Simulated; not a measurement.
# O: the crystal squeezed far

One table from this session's results is given with a row withheld; the runs are named, their logs left out.

Computed with an electronic-structure code (DFT LDA, with the methods named in each step, unless a step's input says otherwise).

### The structure to begin with

Symmetry: Pm-3m, No. 221, cubic system. Conventional cell: a = 2.282 Å, b = 2.282 Å, c = 2.282 Å, α = 90.00°, β = 90.00°, γ = 90.00°. O (site symmetry m-3m) has 6 O at 2.28 Å in its first shell of neighbours.

Coordinates:

```xyz
1
Lattice="2.2818 0.0000 0.0000 0.0000 2.2818 0.0000 0.0000 0.0000 2.2818" Properties=species:S:1:pos:R:3 pbc="T T T"
O     0.0000    0.0000    0.0000
```

Whether this phase is the stable one at these pressures isn't tested.

Set-up of the first run:

input.yaml reads:

```yaml
crystal:
  lattice:
    - [2.2817714765, 0.0, 0.0]
    - [0.0, 2.2817714765, 0.0]
    - [0.0, 0.0, 2.2817714765]
  atoms:
    - { symbol: O, position: [0.0, 0.0, 0.0] }
kpoints:
  mp_grid: { grid: [18, 18, 18] }
scf:
  occupations: { method: fermi_dirac, width: 0.05 }
hamiltonian:
  xc: lda
  pseudopotentials: { kind: paw }
output:
  forces: true
  stress: true
relax:
  f_tol: 0.005
  max_steps: 40
  cell: {}
```

Launch:

```
dft run input.yaml --threads 1 --pin off --max-ram 2048MiB --backend cpu --events-out ev --progress --plain --runs-dir out
```

Steps of the session up to this table: Cell relaxed at zero pressure, PAW; Volume scaled by 1, PAW; Volume scaled by 0.9, PAW; Volume scaled by 0.8, PAW; Volume scaled by 0.7, PAW; Volume scaled by 0.6, PAW; Volume scaled by 0.5, PAW; Volume scaled by 0.4, PAW; Volume scaled by 0.4, PAW (source dft).

One table of the session follows, with a row left open; its other results are not shown here.

| method | volume over the first | volume (Å³/atom) | pressure (GPa) |
| --- | --- | --- | --- |
| PAW | 1 | ? | ? |
| PAW | 0.9 | 6.578 | 29.95 |
| PAW | 0.8 | 5.847 | 81.62 |
| PAW | 0.7 | 5.116 | 171.62 |
| PAW | 0.6 | 4.385 | 333.83 |
| PAW | 0.5 | 3.654 | 645.85 |
| PAW | 0.4 | 2.924 | 1281.08 |
| PAW (source dft) | 0.4 | 2.924 | 1286.97 |

**Question.** Estimate the row for PAW, 1.

The run gave: volume (Å³/atom): 7.309; pressure (GPa): -0.02. In the column «volume (Å³/atom)» it is the highest.

Limits of these values: At pressures up to 1287 GPa the PAW spheres may overlap and frozen cores may not hold, so those PAW values are rough without an all-electron check.

Timing: 9 timed runs behind this needed 0.93 to 9 s of wall time each (median 1.1 s), on one thread of Arm Neoverse V2. The hosts were shared with other jobs. The program was a development build.
